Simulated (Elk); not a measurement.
# A metal with nuclear charge 55.42 (Cs–Ba)

In a virtual crystal each site holds one averaged atom with a fractional nuclear charge, a model of a random alloy or of doping without local disorder.

Elk 11.2.3 (with local patches), all-electron APW+lo, PBE, scalar-relativistic bands, R·Kmax = 7.5, lmax = 8, energies extrapolated to zero smearing, Fermi–Dirac smearing of 0.082 eV, spheres of 2.60 bohr, meshes bcc 9×9×9, fcc 9×9×9, hcp 9×9×5; all structures at 98.96 Å³/atom, hcp at c/a = 1.62. For eight real non-magnetic metals such differences agreed with a second LAPW code within 2 meV/atom on the same meshes, but the meshes themselves leave up to 10 meV/atom. N(EF) comes from the interpolated density of states. The volume was set, not relaxed.

```json
{"structure": "bcc", "E − E(bcc, no spin) (meV/atom)": "0.0", "N(EF), interpolated DOS (states/eV/atom)": "1.47"}
{"structure": "fcc", "E − E(bcc, no spin) (meV/atom)": "-1.2", "N(EF), interpolated DOS (states/eV/atom)": "1.49"}
{"structure": "hcp", "E − E(bcc, no spin) (meV/atom)": "-3.1", "N(EF), interpolated DOS (states/eV/atom)": "?"}
```

(1) Give the missing entry: row "hcp", column "N(EF), interpolated DOS (states/eV/atom)".

Results:

(1) 1.40.

Run times: 3 timed runs behind this took 13 to 44 s of wall time each, on one thread of Intel Xeon 6975P-C (Granite Rapids). Launch command: `OMP_NUM_THREADS=1 elk`. The hosts were shared with other jobs.
